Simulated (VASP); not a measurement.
Crystal: Hf2Sb.

```
CELL_PARAMETERS angstrom
4.64470 0.00000 0.00000
0.00000 4.64470 0.00000
0.00000 0.00000 3.06274
ATOMIC_POSITIONS crystal
Hf 0.50000 0.00000 0.50000
Hf 0.00000 0.50000 0.50000
Sb 0.00000 0.00000 0.00000
```

The cell was built by a generator and needn't be a form met in nature.

- Program: VASP 6.6.1
- Task: relaxation of cell and atoms
- Functional: PBE
- Potentials or basis: VASP PAW PBE potentials, release 64 (Hf_pv, Sb)
- Cutoff: 600 eV
- k mesh: 6 × 6 × 9
- Occupations: methfessel-paxton, width 0.2 eV
- Spin: no spin polarisation

At the start: pressure 19.3 GPa; volume 22.02 Å³/atom.

Where does the relaxation end?

Over 12 steps the energy falls by 456.2 meV/atom and the volume is 25.43 Å³/atom (+15.4 %); space group P4/mmm (No. 123, to 0.05 Å).

The path:
| step | energy change (eV) | largest force (eV/Å) | pressure (GPa) | volume (Å³) |
| --- | --- | --- | --- | --- |
| 1 | 0.0000 | 0.0000 | 19.30 | 66.07 |
| 2 | -0.0868 | 0.0000 | -12.74 | 94.49 |
| 3 | -0.7555 | 0.0000 | -2.68 | 78.85 |
| 4 | -1.1066 | 0.0000 | -2.01 | 77.85 |
| 5 | -1.3615 | 0.0000 | 1.07 | 75.39 |
| 6 | -1.3616 | 0.0000 | 1.70 | 74.97 |
| 7 | -1.3626 | 0.0000 | 1.53 | 75.08 |
| 8 | -1.3548 | 0.0000 | -2.00 | 78.09 |
| 9 | -1.3683 | 0.0000 | 0.06 | 76.25 |
| 10 | -1.3683 | 0.0000 | 0.09 | 76.23 |
| 11 | -1.3685 | 0.0000 | 0.03 | 76.27 |
| 12 | -1.3685 | 0.0000 | 0.02 | 76.28 |

Final structure:
```xyz
3
Lattice="4.3823 0.0000 0.0000 0.0000 4.3823 0.0000 0.0000 0.0000 3.9719" Properties=species:S:1:pos:R:3 pbc="T T T"
Hf    2.1911    0.0000    1.9859
Hf    0.0000    2.1911    1.9859
Sb    0.0000    0.0000    0.0000
```

Caveat: the volume moved by over 15 % at a fixed basis, so the end points are rough.

The PBE cell relaxation behind this (3 atoms in its input) needed 7.2 min of wall time on one MPI rank of Intel Xeon 6975P-C (Granite Rapids). The command was `mpirun -np 1 vasp_std > vasp.out`. The host was shared with other jobs, which can slow a run.
